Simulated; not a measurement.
Single sheet of GeSe₂ (a trial structure of the 1T type):

```yaml
crystal:
  lattice:
    - [3.58792, 0.00000, 0.00000]
    - [-1.79396, 3.10723, 0.00000]
    - [0.00000, 0.00000, 32.00000]
  periodic: [true, true, false]
  atoms:
    - { symbol: Ge, position: [0.00000, 0.00000, 0.50000] }
    - { symbol: Se, position: [0.33333, 0.66667, 0.54749] }
    - { symbol: Se, position: [0.66667, 0.33333, 0.45251] }
```

All numbers below come from DFT PBE+D3(BJ), scalar-relativistic, plane waves, PAW. Cutoff 420 eV; k points 12×12×1 on the computed 6-atom cell (Γ-centred); Gaussian smearing, width 0.10 eV; no spin polarisation. No periodic images along c.

Two copies are stacked at this cell; shifts count in fractions of a and b, turns are about the origin, and heights relax. Binding counts from two free sheets, negative where bound; one atom of each layer keeps its place in the plane.

Q: What binding, spacing and gap does each stacking have?

A:
```csv
stacking,binding (meV/Å²),centre to centre (Å),between outer atoms (Å),gap (mesh and path)
"Upper layer shifted by (0, 0)",-24.3,5.96,2.92,none (metal or semimetal)
"Upper layer shifted by (0.333, 0.667)",-20.9,6.13,3.09,none (metal or semimetal)
"Upper layer shifted by (0.667, 0.333)",-15.0,6.70,3.65,none (metal or semimetal)
"Upper layer shifted by (0.5, 0)",-17.4,6.44,3.39,none (metal or semimetal)
"Upper layer turned by 180 degrees and shifted by (0, 0)",-14.6,6.73,3.69,none (metal or semimetal)
"Upper layer turned by 180 degrees and shifted by (0.333, 0.667)",-24.2,5.91,2.87,none (metal or semimetal)
"Upper layer turned by 180 degrees and shifted by (0.667, 0.333)",-24.2,5.91,2.87,none (metal or semimetal)
"Upper layer turned by 180 degrees and shifted by (0.5, 0)",-22.0,6.05,3.01,none (metal or semimetal)
```

Wall times, where recorded: PBE+D3(BJ) relaxation (8 runs, 6 atoms), 75 s to 6.6 min each on 2 threads of Intel Xeon Platinum 8259CL (Skylake/Cascade Lake); PBE+D3(BJ) cell relaxation (3 atoms), 3.1 min on one thread of Intel Xeon at 2.5 GHz (Skylake/Cascade Lake). Launch command of the longest: `dft run input.yaml --threads 2 --pin off --max-ram 5120MiB --backend cpu --events-out ev --progress --plain --runs-dir out`. The times give a sense of scale, and aren't a controlled comparison. The hosts were shared, so the times are rough. The program was a development build.
